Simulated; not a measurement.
Runs of the program on Nb2N. The structure is cubic, space group Fm-3m (No. 225). The conventional cell has a = 5.475 Å, b = 5.475 Å, c = 5.475 Å, α = 90.00°, β = 90.00°, γ = 90.00°. Around Nb (site symmetry -43m) lie 4 N at 2.37 Å. Around N (site symmetry m-3m) lie 8 Nb at 2.37 Å. The cell was built by a generator and needn't be a form met in nature.

```tsv
screening (1/Å)	gap on the mesh (eV)	pressure (GPa)
0.6	none	-1.6
0.15	none	(b)
0.3	none	-3.0
0.2	none	-3.4
0.1	none	(a)
0.4	none	-2.5
```

Alike in all rows: task single point; level HSE06 form with a typed share of exact exchange; potentials or basis built-in PAW; no spin polarisation; cell as given; k mesh 4 × 4 × 4; cutoff (eV) 420; smearing fermi-dirac 0.05 eV; the mesh is coarse, so values aren't converged.

Estimate the missing entries.

(a) -3.3; (b) -3.5.

Caveats: all runs use coarse meshes; the PAW data sets come from PBE, with cores solved anew for the run's functional, which leaves a small shift of forces and pressure; the thresholds are loose for stress.

A k mesh can miss the band edges, and the runs leave out spin-orbit coupling on Nb.

A gap of «none» marks a metal or a gap under the smearing width.

Cost: 6 timed runs behind this (inputs of 3 atoms) took 7.7 to 25 s of wall time each (median 7.8 s), on 2 threads of Arm Neoverse V1. Launch command: `dft run input.yaml --threads 2 --pin off --max-ram 5632MiB --backend cpu --events-out ev --progress --plain --runs-dir out`. The hosts were shared, and the program was a development build.
